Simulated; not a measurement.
input.yaml

```yaml
crystal:
  lattice:
    - [-4.3752418631, 4.3752418631, 2.3888820573]
    - [4.3752418631, -4.3752418631, 2.3888820573]
    - [4.3752418631, 4.3752418631, -2.3888820573]
  atoms:
    - { symbol: Rb, position: [0.0, 0.0, 0.0] }
    - { symbol: Rb, position: [0.75, 0.25, 0.5] }
hamiltonian:
  xc: pbe
  pseudopotentials:
    kind: paw
    paw:
      Rb: "pseudopotentials/Rb.paw"
basis:
  ecutwfc: 420
  fft_grid_basis: typed
kpoints:
  mp_grid: { grid: [8, 8, 5], shift: [0, 0, 0] }
magnetization:
  spin_polarized: false
scf:
  occupations: { method: fermi_dirac, width: 0.1 }
relax:
  max_steps: 60
  f_tol: 0.01
  cell: {}
```

and its output:

```
Warning: crystal.symmetry: narrowed to the stabiliser of the k-point mesh — unitary ops 16 → 4; excluded 12 operations that carry a point of the 8×8×5 mesh (shift [0, 0, 0]) off the mesh (the run samples exactly the mesh kpoints.mp_grid names, as under crystal.symmetry.detect: false, and its converged state has the mesh's symmetry, not the crystal's; ε∞, the Born charges and the force constants of a linear response (`dielectric:` by the response, `phonons.method: dfpt`) are averaged over those of the crystal's operations that the state keeps within a tolerance, where `mesh_tensors`, `unaveraged_element` or `gamma_mean_max_change_ev_ang2` stands beside them; a row that `dielectric.field_direction` solves alone is averaged likewise, with nothing beside; a Γ-centred mesh of equal divisions is mapped onto itself by every operation and keeps the whole group, as does a half-shifted one under kpoints.further_shifts: images)
Engine: dft, x86_64-unknown-linux-gnu
Pseudopotentials: kind: paw
Pseudopotential: Rb, paw, valence charge 9, recommended cutoff 420 eV (normal) 
Functional definition: PBE
  parameter kappa = 0.804
  parameter beta = 0.06672455060314922
  exchange = pbe_x(kappa = kappa, mu = beta*pi^2/3)
  correlation = pbe_c(beta = beta)
Crystal: 2 atoms, lattice volume = 182.919 Å³
Basis set: ecut = 420 eV, 3571 PW (Γ), exchange–correlation on 90×90×90 points (8 copies of the dense FFT grid, shifted against one another)
Bands: 13, of which v1, the nominal top of the filled ones, is band 9 counted from 1 (8 counted from 0)
Symmetry: 4 space group operations
k-points: 93 of 320
Non-local potential: Rb, projectors of the file, l = 0: 3, l = 1: 2, l = 2: 2
PAW form: soft (Blöchl's): semilocal exchange-correlation on the pseudo side does not see the compensation charge
PAW one-centre angular grid: Rb, 110 points (default); XC on 64 Gauss nodes
Initial density: superposition of atomic densities (neutral atoms: chi_scale 0, normalization atom), corrected by the library's trained network
Initial wavefunctions: pseudopotential atomic-orbital guess
Functional: x = pbe(κ = 0.804, μ = 0.2195149727645171), c = pbe(β = 0.06672455060314922)
SCF iter   1: F=—  HF=-6534.606949 eV  |F-HF|=—  |Δ(HF+E_count)|=         —  Δρ=5.00e-4  dr2=1.05e-3  ethr=1.77e-3  ⟨swp⟩=7.2  Hψ=8025  notcnv=0
SCF iter   2: F=—  HF=-6534.608424 eV  |F-HF|=—  |Δ(HF+E_count)|=   1.48e-3  Δρ=3.73e-4  dr2=7.37e-4  ethr=5.85e-6  ⟨swp⟩=2.8  Hψ=3031  notcnv=0
SCF iter   3: F=—  HF=-6534.608706 eV  |F-HF|=—  |Δ(HF+E_count)|=   2.82e-4  Δρ=1.84e-4  dr2=1.79e-4  ethr=4.09e-6  ⟨swp⟩=1.9  Hψ=1316  notcnv=0
SCF iter   4: F=—  HF=-6534.608756 eV  |F-HF|=—  |Δ(HF+E_count)|=   4.95e-5  Δρ=1.22e-4  dr2=1.73e-5  ethr=9.96e-7  ⟨swp⟩=1.9  Hψ=1342  notcnv=0
SCF iter   5: F=—  HF=-6534.608735 eV  |F-HF|=—  |Δ(HF+E_count)|=   2.04e-5  Δρ=1.91e-5  dr2=1.81e-6  ethr=9.59e-8  ⟨swp⟩=3.0  Hψ=2059  notcnv=0
SCF iter   6: F=—  HF=-6534.608736 eV  |F-HF|=—  |Δ(HF+E_count)|=   5.02e-7  Δρ=1.07e-5  dr2=4.26e-7  ethr=1.00e-8  ⟨swp⟩=1.9  Hψ=1316  notcnv=0
SCF iter   7: F=-6534.608736 eV  HF=-6534.608736 eV  |F-HF|=7.23e-9  |Δ(HF+E_count)|=   5.19e-8  Δρ=5.95e-6  dr2=7.95e-8  ethr=5.56e-10  ⟨swp⟩=3.2  Hψ=4624  notcnv=0
SCF 1 converged in 7 iterations: F = -6534.608736 eV  dr2 = 7.95e-8
relax step   1: F+E_penalty+E_count = -6534.60873570 eV  Δ(F+E_penalty+E_count) = +0.000e0 eV  max|allowed force component| = 2.391e-5 eV/Å  Δτ_max = 0.0000 Å  P = +0.107 GPa  Ω = 182.919 Å³  (7 SCF iters, dr2 threshold 1.00e-7 eV, accepted)
...
SCF iter   1: F=—  HF=-6534.611989 eV  |F-HF|=—  |Δ(HF+E_count)|=         —  Δρ=4.30e-6  dr2=1.33e-8  ethr=4.02e-7  ⟨swp⟩=3.3  Hψ=11816  notcnv=0
eigensolver tolerance schedule: the retry pair's looser diagonalisation over-reported the residual by 5456.68 of it (diagonalisation noise at 2.42 of the residual, at the tolerance the schedule requests for it); recorded, not acted on — ethr = c·dr2/N_el stays at c = 1.0e-1
SCF iter   2: F=—  HF=-6534.611956 eV  |F-HF|=—  |Δ(HF+E_count)|=   3.38e-5  Δρ=2.22e-6  dr2=6.55e-9  ethr=7.37e-11  ⟨swp⟩=3.3  Hψ=3060  notcnv=0
SCF iter   3: F=—  HF=-6534.611956 eV  |F-HF|=—  |Δ(HF+E_count)|=   3.82e-8  Δρ=6.81e-7  dr2=2.02e-9  ethr=3.64e-11  ⟨swp⟩=1.9  Hψ=1316  notcnv=0
SCF iter   4: F=—  HF=-6534.611956 eV  |F-HF|=—  |Δ(HF+E_count)|=   1.52e-9  Δρ=4.37e-7  dr2=4.74e-10  ethr=1.12e-11  ⟨swp⟩=1.9  Hψ=1323  notcnv=0
SCF iter   5: F=—  HF=-6534.611956 eV  |F-HF|=—  |Δ(HF+E_count)|=  3.09e-10  Δρ=1.50e-7  dr2=6.32e-11  ethr=2.63e-12  ⟨swp⟩=1.9  Hψ=1315  notcnv=0
SCF iter   6: F=-6534.611956 eV  HF=-6534.611956 eV  |F-HF|=3.64e-12  |Δ(HF+E_count)|=  1.73e-11  Δρ=1.63e-8  dr2=5.29e-13  ethr=1.00e-12  ⟨swp⟩=6.2  Hψ=5797  notcnv=0
SCF 4 converged in 6 iterations: F = -6534.611956 eV  dr2 = 5.29e-13
relax step   4: F+E_penalty+E_count = -6534.61195556 eV  Δ(F+E_penalty+E_count) = -6.832e-6 eV  max|allowed force component| = 3.817e-5 eV/Å  Δτ_max = 0.0000 Å  P = -0.000 GPa  Ω = 190.841 Å³  stress off target by 2.62e-2 GPa  SCF on the basis re-selected at this cell (its energy is not comparable with the rows above)  (6 SCF iters)
basis re-selected at this cell: Δ(F+E_penalty+E_count) = -6.832e-6 eV, ΔP = +0.000 GPa vs the last step (what re-selecting the basis moved, of the pressure what is left beyond the Pulay correction that the steps carried, after the strain that the cell walked since its last selection, with what the two solves' SCF thresholds leave and, on support functions, any second-order correction that the steps lacked; it is no measure of the basis error at this ecutwfc). The dense FFT grid was sized anew with the basis: this SCF ran on 45×45×48 points, the steps before it on 45×45×45, so part of this shift can come from that change (see relax.cell in the input reference). This SCF's stress stands 2.62e-2 GPa from its target on what of the cell is left free (relax.cell.stress_tol is 5.00e-2 GPa) and its largest allowed force component is 3.82e-5 eV/Å (relax.f_tol is 1.00e-2 eV/Å): within both
SCF converged after 6 iterations
Free energy (F): -6534.611956 eV
Harris-Foulkes:  -6534.611956 eV  (|F-HF|=3.64e-12)
Internal energy: -6534.552083 eV  (E = F + TS)
E sigma→0 (E₀):  -6534.582019 eV
Entropy (-TS):   -0.059873 eV (-29.936 meV/atom)
Fermi energy:    1.757252 eV
--- Per-component energies (eV) ---
  E_band       = -242.865263
  E_kinetic    = 381.322684
  E_local      = -1450.912635  (includes V_loc(G=0)·N_el)
  E_nonlocal   = 347.184571
  E_hartree    = 411.813857
  E_xc         = -258.378787
  E_vxc        = -270.143054  (∫ρ·V_xc dr)
  E_paw        = -5236.040851  (= ΣΔE_a)
  E_vpaw       = -73.944537  (= ΣTr[D̂ρ^β])
  E_aug_tail   = -0.000002  (compensation charges beyond the density's cutoff)
  E_ewald      = -729.540920
  E_smearing   = -0.059873  (= −TS)
  E_closure    = 0.000000  (closes the sum)
  Σ components = -6534.611956   (vs F -6534.611956, Δ=0.00e0)
--- Forces (eV/Å), atoms counted from 1 ---
  atom   1  Rb     0.00003817    -0.00003817     0.00000000
  atom   2  Rb    -0.00003817     0.00003817     0.00000000
  max |Σ_I F_I| component: 0.00e0 eV/Å
--- Stress (GPa, compression-positive) ---
        0.005295       0.020924      -0.000078
        0.020924       0.005295      -0.000078
       -0.000078      -0.000078      -0.011769
  P = ⅓ Tr σ = -0.0004 GPa (-0.004 kbar)
--- Relaxed structure (3 steps of the walk, 3 accepted, 1 SCFs on fresh bases) ---
  F+E_penalty+E_count = -6534.61195556 eV   max|allowed force component| = 3.817e-5 eV/Å   (the final SCF, on the basis selected at the relaxed cell)
  cell:  # Å, volume = 190.8408 Å³
    - [-4.436532509405481, 4.4349636078602455, 2.401156819632018]
    - [4.4349636078602455, -4.436532509405481, 2.401156819632018]
    - [4.480227730233027, 4.480227730233027, -2.404030265685506]
  atoms:
    - { symbol: Rb, position: [-3.1454524991716353e-5, 3.1454524991716353e-5, 0.0] }
    - { symbol: Rb, position: [0.7500314545249913, 0.2499685454750083, 0.49999999999999983] }
```

Command:

```sh
dft run input.yaml --threads 1 --pin off --max-ram 3584MiB --backend cpu --events-out ev --progress --plain --runs-dir out
```

On 1 thread of Intel(R) Xeon(R) Platinum 8259CL CPU @ 2.50GHz (Skylake/Cascade Lake) (shared host) this took about 52 s of wall time and 52 s of CPU time.
